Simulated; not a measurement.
The calculation used an electronic-structure code, DFT PBE, scalar-relativistic, plane waves, PAW. All cells share a 420 eV cutoff and Γ-centred k meshes spaced at most about 0.3 Å⁻¹ (2π included). No spin polarisation.

Energies over the elements count from the elements' standard structures at the same level (O₂ as a molecule), with no fitted energy shifts. The references include grey tin.

All energies are static (0 K, no zero-point motion). The comparison covers the computed candidates alone. Spin–orbit coupling, which can matter for Hf, is left out. Kohn–Sham gaps at this level usually fall short of measured ones.

A search for HfSn₃O₈ gave 5 distinct relaxed structures. Coordination counts O atoms around Hf and Sn (those within 1.25 times the shortest such distance or 1.15 times the sum of covalent radii, 1.27 where that leaves under three). Cells relaxed within their symmetry can be saddle points.

Problem. Which structure of HfSn₃O₈ came out lowest?

Solution. The one with Hf and Sn ordered on anatase sites, space group Cm (No. 8), reached from: a relaxed cell, shaken at random and relaxed again. It has a = 11.326 Å, b = 4.021 Å, c = 8.045 Å, β = 110.9°, 14.3 Å³/atom, a gap of 2.10 eV on the mesh. Around Hf lie 6 O at 2.07–2.15 Å and 4 Sn at 3.32–3.36 Å; Sn on its first site has 6 O at 2.07–2.13 Å, 3 Sn at 3.32 Å and 1 Hf at 3.36 Å; Sn on its second site has 6 O at 2.07–2.11 Å, 1 Sn at 3.28 Å and 3 Hf at 3.32 Å; around O on its first site lie 2 Hf at 2.08 Å and 1 Sn at 2.11 Å; 8 more sites not described. Its energy over the elements is −2.024 eV/atom. It lies below the elements, which doesn't yet make it stable against other compounds or structures. An observed structure of this formula, if there is one, may be missing.

```cif
data_structure
_symmetry_space_group_name_H-M 'Cm'
_symmetry_Int_Tables_number 8
_cell_length_a 11.3264
_cell_length_b 4.0214
_cell_length_c 8.0454
_cell_angle_alpha 90.000
_cell_angle_beta 110.932
_cell_angle_gamma 90.000
_cell_volume 342.27
loop_
_atom_site_label
_atom_site_type_symbol
_atom_site_symmetry_multiplicity
_atom_site_Wyckoff_symbol
_atom_site_fract_x
_atom_site_fract_y
_atom_site_fract_z
_atom_site_occupancy
Hf1 Hf 2 a 0.62013 0.50000 0.06151 1
Sn1 Sn 2 a 0.87628 0.50000 0.43828 1
Sn2 Sn 2 a 0.87028 0.50000 0.93759 1
Sn3 Sn 2 a 0.62660 0.50000 0.56251 1
O1 O 2 a 0.56959 0.00000 0.03615 1
O2 O 2 a 0.67487 0.50000 0.33616 1
O3 O 2 a 0.67124 0.50000 0.83793 1
O4 O 2 a 0.57691 0.00000 0.53760 1
O5 O 2 a 0.82578 0.50000 0.66325 1
O6 O 2 a 0.91839 0.00000 0.96193 1
O7 O 2 a 0.92608 0.00000 0.46354 1
O8 O 2 a 0.82309 0.50000 0.16356 1
```

Problem. How much higher is the I4/mmm structure with 11.3 Å³/atom and coordination Hf 8, Sn 8 (reached from: Hf and Sn ordered on fluorite sites)?

Solution. 185 meV/atom. Its gap on the mesh is 0.75 eV.

Problem. How much higher is the Pm-3m structure with 11.3 Å³/atom and coordination Hf 8, Sn 8 (reached from: Hf and Sn ordered on fluorite sites)?

Solution. 186 meV/atom. Its gap on the mesh is 0.64 eV.

Some types were kept out of the candidates beforehand, so the set may lack a known form.
